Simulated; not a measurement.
# Calculated field gradients at the nuclei for Si3N4

The cell is a structure deposited in the COD, ions relaxed with PBE at fixed cell.

Space group P31c (No. 159); a = 7.7809, c = 5.6407 Å, γ = 120.00°.

| site | Wyckoff | site symmetry | x | y | z |
| --- | --- | --- | --- | --- | --- |
| Si1 | 6c | 1 | 0.0824 | 0.5120 | 0.6903 |
| Si7 | 6c | 1 | 0.2535 | 0.1675 | 0.4829 |
| N13 | 2a | 3.. | 0.0000 | 0.0000 | 0.4838 |
| N15 | 2b | 3.. | 0.3333 | 0.6667 | 0.6329 |
| N17 | 6c | 1 | 0.6557 | 0.6101 | 0.4631 |
| N23 | 6c | 1 | 0.3155 | 0.3187 | 0.7295 |

One atom of each set is listed.

Computed with an electronic-structure code: DFT, r2SCAN, plane waves and PAW, scalar-relativistic, 500 eV cutoff, Γ-centred 4×4×5 k-points, Fermi–Dirac smearing 0.02 eV.

C_Q = eQV_zz/h, which is 24.18 MHz for Q = 1 b and V_zz = 10²¹ V/m²; η = (V_xx − V_yy)/V_zz.

¹⁴N: I = 1, Q = 20.44 mb. Quadrupole moments are those of Pyykkö's year-2017 table.

Question: Give the quadrupolar parameters of the distinct sites.

Answer: 

| site | atoms | first shell | V_zz (10²¹ V/m²) | η | C_Q (MHz) |
| --- | --- | --- | --- | --- | --- |
| Si1 | 6 | 4 N at 1.74–1.76 Å | -1.57 | 0.99 | – |
| Si7 | 6 | 4 N at 1.73–1.74 Å | 0.88 | 0.75 | – |
| N13 | 2 | 3 Si at 1.74 Å | -5.68 | 0.00 | -2.81 |
| N15 | 2 | 3 Si at 1.74 Å | -3.80 | 0.00 | -1.88 |
| N17 | 6 | 3 Si at 1.74–1.76 Å | -4.60 | 0.12 | -2.28 |
| N23 | 6 | 3 Si at 1.73–1.75 Å | -4.51 | 0.11 | -2.23 |

An axis of threefold or higher order runs through N13 and N15, so V_zz lies along it and η is zero. At N17 and N23 V_zz stands upright on the plane through its three neighbours (within 4°) in each case.

Si has no stable isotope with a ground-state quadrupole moment in the table, so no C_Q is given.

Where η is near 1 the sign of V_zz means little.

Time and hardware: the run behind this (28 atoms in its input) took 68 s on one thread of Intel Xeon Platinum 8375C (Ice Lake), with a peak memory of 1.3 GiB. The command was `dft run input.yaml --threads 1 --pin off --max-ram 2560MiB --backend cpu --events-out ev --progress --plain --runs-dir out`. The host was shared, so the time is rough. The program was a development build.
